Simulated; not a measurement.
VF3 (ReO3-type structure)

Method: PBEsol, scalar-relativistic; collinear spin; PAW, 420 eV, 8×8×8 k-mesh, Gaussian smearing of 0.05 eV; PAW files: the program's generated set soft_2.

```cif
data_structure
_symmetry_space_group_name_H-M 'Pm-3m'
_symmetry_Int_Tables_number 221
_cell_length_a 3.8323
_cell_length_b 3.8323
_cell_length_c 3.8323
_cell_angle_alpha 90.000
_cell_angle_beta 90.000
_cell_angle_gamma 90.000
_cell_volume 56.28
loop_
_atom_site_label
_atom_site_type_symbol
_atom_site_symmetry_multiplicity
_atom_site_Wyckoff_symbol
_atom_site_fract_x
_atom_site_fract_y
_atom_site_fract_z
_atom_site_occupancy
V1 V 1 a 0.00000 0.00000 0.00000 1
F1 F 3 d 0.50000 0.00000 0.00000 1
```

The start was a prototype's sites filled with these elements. The Crystallography Open Database lists the compound in space group R-3c, so this is a trial structure. The ideal cubic cell shuts out tilts of the octahedra, which such structures often take.

Magnetic state: ferromagnetic, site spin moments V 1.49 μB.

The cell above was scaled in volume, its shape and atoms being fixed by the lattice's symmetry. Energies are counted from the cell above.

```tsv
V (Å³/atom)	ΔE (meV/atom)	P from the stress (GPa)
13.508	8.99	5.34
13.789	2.18	2.54
14.071	0.00	0.03
14.352	1.96	-2.21
14.633	7.60	-4.22
```

Problem. Do the energies and the pressures agree? Compare −ΔE/ΔV between neighbouring points (1 meV/Å³ = 0.1602 GPa) with the mean of their pressures.

Solution. 
| interval (Å³/atom) | −ΔE/ΔV (GPa) | mean P (GPa) |
| --- | --- | --- |
| 13.51 to 13.79 | 3.9 | 3.9 |
| 13.79 to 14.07 | 1.2 | 1.3 |
| 14.07 to 14.35 | -1.1 | -1.1 |
| 14.35 to 14.63 | -3.2 | -3.2 |
They differ by 0.06 GPa at most.

Problem. What do the two routes give for V0, B0 and B0′?

Solution. A third-order Birch–Murnaghan fit of the energies: V0 = 14.07 Å³/atom, B0 = 117 GPa, B0′ = 4.7. A polynomial of P in ln V, with B = −dP/d ln V at P = 0: V0 = 14.07 Å³/atom, B0 = 118 GPa, B0′ = 4.6.

B0·V0 = 117.4 GPa × 14.07 Å³ = 10.31 eV/atom sets the scale: near the minimum ΔE ≈ ½ B0 V0 x², with x = V/V0 − 1, and a pressure of 1.2 GPa squeezes the volume by about 1 %. At the ends of the curve: x = −4.0 % predicts 8.3 meV/atom and the run gives 9.0; x = +4.0 % predicts 8.2 meV/atom and the run gives 7.6. Compression costs more and expansion less than the parabola says, since the crystal stiffens as it shrinks; B0′ measures that.

The run wasn't fully tested for a lower electronic state. Site moments are of spin, integrated over atomic spheres. Only parallel moments were tried, so the real magnetic order may be another. The run is a metal.

Cost: 5 of the runs behind this (inputs of 4 atoms) took 1.3 to 1.8 s of wall time each (median 1.7 s), on 4 threads (processor not recorded). The program was a development build.
